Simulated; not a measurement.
Free-standing sheets of the 1H type (trial structures, which may not exist), each relaxed and isolated along c. One member:

```
Eu F Cl
1.0
     3.88205    0.00000    0.00000
    -1.94102    3.36195    0.00000
     0.00000    0.00000   32.00000
Eu F Cl
1 1 1
Direct
  0.00000 0.00000 0.50696
  0.33333 0.66667 0.54211
  0.33333 0.66667 0.45092
```

All numbers below come from an electronic-structure code, DFT PBE+U+D3(BJ), scalar-relativistic, plane waves, PAW. Cutoff 420 eV, Γ-centred meshes, Gaussian smearing of 0.02 eV, U_eff 6.0 eV on Eu, U_eff 6.0 eV on Gd, collinear spin with parallel moments where the crystal is magnetic.

```
sheet  atoms  top / bottom atoms  a (Å)  b (Å)  thickness (Å)
EuClF      3              F / Cl  3.882  3.882           2.92
 EuF2      3               F / F  3.690  3.690           2.50
GdClF      3              F / Cl  3.593  3.593           3.09
GdSCl      3              S / Cl  3.879  3.879           3.28
```

**Question.** What gaps do they have, and where do the levels lie against the vacuum (top / bottom face where they differ)?

**Answer.** 
| sheet | gap | gap with spin-orbit coupling | valence top under vacuum (eV) | conduction bottom under vacuum (eV) |
| --- | --- | --- | --- | --- |
| EuClF | 3.24 eV | 3.04 eV | 5.51 / 7.34 | 2.27 / 4.09 |
| EuF2 | 3.07 eV | 2.84 eV | 6.24 | 3.17 |
| GdClF | 1.22 eV | 1.22 eV | 3.71 / 4.65 | 2.49 / 3.44 |
| GdSCl | 2.48 eV | 2.44 eV | 7.57 / 6.90 | 5.09 / 4.42 |

Sheets with gaps under 0.05 eV or doubtful band edges, and those with a partly filled f shell but no U, are left out.

The state reached may not be the lowest one. Levels against the vacuum are without spin-orbit coupling.

The faces of EuClF, GdClF, GdSCl differ in their atoms, so a dipole across the sheet shifts one vacuum level against the other. Some gaps join opposite spins; the narrower gap within one spin is about 1.56 eV (GdClF). Magnetic in these runs: EuClF, EuF2, GdClF, GdSCl; with spin-orbit coupling the moments lie along c, and the easy axis wasn't searched. Spin-orbit coupling narrows the gap most in EuF2, by 0.23 eV.

Wall time of the runs with 3 atoms in the input: PBE+U+D3(BJ) single point (4 runs), 29 to 57 s each; PBE+U+D3(BJ) single point with spin-orbit coupling (4 runs), 1.8 to 3.5 min each. They ran on 4 threads of various AMD EPYC, Arm Neoverse and Intel Xeon processors. Launch command: `dft run input.yaml --threads 4 --pin off --max-ram 10240MiB --backend cpu --events-out ev --progress --plain --runs-dir out`. The times give a sense of scale, and aren't a controlled comparison. The hosts were shared, so the times are rough. The program was a development build.
